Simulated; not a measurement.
The elements of this relaxed trial crystal are hidden behind letters.

```
lattice vectors (Å)
   5.9777   -3.4503    0.0000
   5.9777    3.4503    0.0000
   0.0000    0.0000    6.4342
fractional positions
X 0.1663 0.5036 0.0037
X 0.4964 0.8337 0.0037
X 0.8337 0.4964 0.5037
X 0.5036 0.1663 0.5037
Z 0.8366 0.1634 0.0048
Z 0.1634 0.8366 0.5048
Q 0.1559 0.8441 0.8730
Q 0.5100 0.1669 0.8873
Q 0.8331 0.4900 0.8873
Q 0.8441 0.1559 0.3730
Q 0.1669 0.5100 0.3873
Q 0.4900 0.8331 0.3873
```

All numbers below come from an electronic-structure code, DFT PBE, scalar-relativistic, plane waves, PAW. Cutoff 420 eV, Γ-centred 4×4×4 mesh (12-atom cell), Gaussian smearing of 0.02 eV, no spin polarisation.

- Space group: Cmc2_1 (No. 36)
- Conventional cell: a = 11.955 Å, b = 6.901 Å, c = 6.434 Å
- Volume per atom: 22.12 Å³
- Density: 2.63 g/cm³
- Formation energy: −1.226 eV/atom
- Gap on the 4×4×4 mesh of the 12-atom cell: 2.97 eV

Energies are uncorrected and count from the elements' standard states at the same level.

**Question.** X is an s-block element of period 3, Z is a d-block element of period 4 and Q is a p-block element of period 3. Which elements are they?

**Answer.** X = Mg, Z = Zn, Q = S, so the formula is Mg2ZnS3. Density times volume gives a mean mass of 2.63 × 22.12/1.6605 = 35.0 u per atom, and this set has 35.0 u. Mg is surrounded by 4 S at 2.46–2.47 Å; around Zn lie 4 S at 2.36–2.37 Å; S on a site of symmetry m has 2 Zn at 2.36–2.37 Å and 2 Mg at 2.46 Å; 1 more site not described. Other sets within the hints have nearly the same mass, so mass alone doesn't settle it; this one was computed.

Kohn–Sham gaps at this level usually fall short of measured ones. A later test with randomly moved atoms came back to the same energy, though modes that don't fit the test's cell weren't probed.

Of two of the runs behind this (PBE cell relaxation; inputs of 12 atoms), the shorter needed 20 s of wall time and the longer 66 s, on one thread of Intel Xeon Platinum 8375C (Ice Lake). Launch command: `dft run input.yaml --threads 1 --pin off --max-ram 2560MiB --backend cpu --events-out ev --progress --plain --runs-dir out`. The hosts were shared with other jobs. The program was a development build.
